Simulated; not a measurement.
**CuBiSO: further runs on the relaxed cell**

The task here is to estimate one member of a computed series from the others.

Computed with an electronic-structure code (DFT PBE+D3(BJ), scalar-relativistic, plane waves, PAW, unless a step's input says otherwise).

### The starting structure

Symmetry: P4/nmm, No. 129, tetragonal system. The conventional cell has a = 3.855 Å, b = 3.855 Å, c = 8.475 Å, α = 90.00°, β = 90.00°, γ = 90.00°. Cu (site symmetry -4m2) is surrounded by 4 S at 2.39 Å and 4 Cu at 2.73 Å. Around Bi (site symmetry 4mm) lie 4 O at 2.32 Å. Around S (site symmetry 4mm) lie 4 Cu at 2.39 Å. O (site symmetry -4m2) is surrounded by 4 Bi at 2.32 Å.

As a file:

```xyz
8
Lattice="3.8553 0.0000 0.0000 0.0000 3.8553 0.0000 0.0000 0.0000 8.4751" Properties=species:S:1:pos:R:3 pbc="T T T"
Cu    0.0000    0.0000    4.2375
Cu    1.9276    1.9276    4.2375
Bi    0.0000    1.9276    7.1882
Bi    1.9276    0.0000    1.2869
S     1.9276    0.0000    5.6471
S     0.0000    1.9276    2.8280
O     1.9276    1.9276    0.0000
O     0.0000    0.0000    0.0000
```

It is the result of an earlier relaxation at this level (volume 15.75 Å³/atom; gap on the mesh: 0.70 eV).

Set-up of the first run:

input.yaml reads:

```yaml
crystal:
  lattice:
    - [3.8552708651, 0.0, 0.0]
    - [0.0, 3.8552708651, 0.0]
    - [0.0, 0.0, 8.4750773324]
  atoms:
    - { symbol: Cu, position: [0.0, 0.0, 0.5] }
    - { symbol: Cu, position: [0.5, 0.5, 0.5] }
    - { symbol: Bi, position: [0.0, 0.5, 0.8481518205] }
    - { symbol: Bi, position: [0.5, 0.0, 0.1518481795] }
    - { symbol: S, position: [0.5, 0.0, 0.6663178731] }
    - { symbol: S, position: [0.0, 0.5, 0.3336821269] }
    - { symbol: O, position: [0.5, 0.5, 0.0] }
    - { symbol: O, position: [0.0, 0.0, 0.0] }
basis:
  ecutwfc: 420
kpoints:
  mp_grid: { grid: [8, 8, 4] }
hamiltonian:
  xc: pbesol
scf:
  occupations: { method: gaussian, width: 0.02 }
output:
  forces: true
  stress: true
  eigenvalues: true
relax:
  adjacent_minimum: "off"
  f_tol: 0.005
  max_steps: 50
  cell: { stress_tol: 0.05 }
```

Launch:

```sh
$ dft run input.yaml --threads 2 --pin off --max-ram 5120MiB --backend cpu --events-out ev --progress --plain --runs-dir out
```

Among the steps run: Relaxing with PBEsol; The cell under PBE; The cell under LDA; Relaxing with r2SCAN.

One of the session's tables, all rows but one given; the rest of the session is left out.

It belongs to the step «One structure, several functionals». 

| functional | a (Å) | b (Å) | c (Å) | volume (Å³/atom) | gap on the mesh (eV) |
| --- | --- | --- | --- | --- | --- |
| PBE+D3(BJ) | 3.855 | 3.855 | 8.475 | 15.75 | 0.70 |
| PBEsol | 3.838 | 3.838 | 8.483 | 15.62 | 0.59 |
| PBE | 3.896 | 3.896 | 8.665 | 16.44 | 0.52 |
| LDA | 3.801 | 3.801 | 8.413 | 15.20 | 0.61 |
| r2SCAN | ? | ? | ? | ? | ? |

Q: Estimate the row for r2SCAN from the others.

**Answer.** a (Å): 3.859; b (Å): 3.859; c (Å): 8.623; volume (Å³/atom): 16.05; gap on the mesh (eV): 0.82. In the column «a (Å)» it lies between PBE+D3(BJ) (3.855) and PBE (3.896).

Wall time of the runs with 8 atoms in the input, where recorded: PBE+D3(BJ) cell relaxation, 85 s; PBEsol cell relaxation, 1.7 min; LDA cell relaxation, 2.4 min; PBE cell relaxation, 2.7 min; r2SCAN cell relaxation, 3.5 min. They ran on 2 threads of Intel Xeon at 2.7 GHz. This isn't a like-for-like benchmark. The hosts were shared with other jobs. The program was a development build.
